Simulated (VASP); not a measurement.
Here is a VASP 6.6.1 calculation.

File POSCAR:

```
HgS
1.0
    3.6461656500      0.0000000000      0.0000000000
   -1.8230828300      3.1576720800      0.0000000000
    0.0000000000      0.0000000000      5.8649832200
Hg S
1 1
Direct
    0.3333333300      0.6666666700      0.0000000000
    0.6666666700      0.3333333300      0.5000000000
```

INCAR.step1

```
SYSTEM = HgS
PREC = Accurate
ENCUT = 600
EDIFF = 1E-8
ISMEAR = 0
SIGMA = 0.02
LREAL = .False.
LASPH = .True.
NELM = 100
ALGO = Normal
ISIF = 3
LWAVE = .False.
LCHARG = .False.
IBRION = 2
NSW = 40
EDIFFG = -0.002
```

Contents of INCAR.step2:

```
SYSTEM = HgS
PREC = Accurate
ENCUT = 600
EDIFF = 1E-8
ISMEAR = 0
SIGMA = 0.02
LREAL = .False.
LASPH = .True.
NELM = 100
ALGO = Normal
ISIF = 3
LWAVE = .False.
LCHARG = .False.
IBRION = 6
NFREE = 2
POTIM = 0.015
NSW = 1
```

The input KPOINTS:

```
Automatic mesh
0
Gamma
  6 6 4
  0 0 0
```

Potentials or basis: VASP PAW LDA potentials, release 64 (Hg, S).

Launch:

```console
$ cat potpaw_LDA.64/Hg/POTCAR potpaw_LDA.64/S/POTCAR > POTCAR
$ cp INCAR.step1 INCAR
$ mpirun -np 1 vasp_std > vasp.out
$ cp CONTCAR POSCAR
$ cp INCAR.step2 INCAR
$ mpirun -np 1 vasp_std > vasp.out
```

Q: What does it give for the Voigt bulk modulus?

A: 85 GPa.

Q: What does it give for the highest phonon frequency at Γ, LO-TO splitting left out?

A: 118 cm⁻¹.

Q: Predict the relaxed volume.

A: 20.35 Å³/atom.

Q: What does it give for the most unstable mode?

A: 45i cm⁻¹.

Final structure:
```
Hg S
1.0
     2.77109    0.00000    0.00000
    -1.38554    2.39983    0.00000
     0.00000    0.00000    6.12070
Hg S
1 1
Cartesian
  0.0000 1.5999 0.0000
  1.3855 0.7999 3.0603
```

Caveat: some modes are imaginary; the volume moved by over 15 % at a fixed basis, so the end points are rough. The run has no spin-orbit coupling, so splittings on Hg are missing.

Run time: the LDA elastic-constant run behind this (2 atoms in its input) took 9.2 min (wall time) on one MPI rank of Intel Xeon Platinum 8559C (Emerald Rapids). The host was shared, so the time is rough.
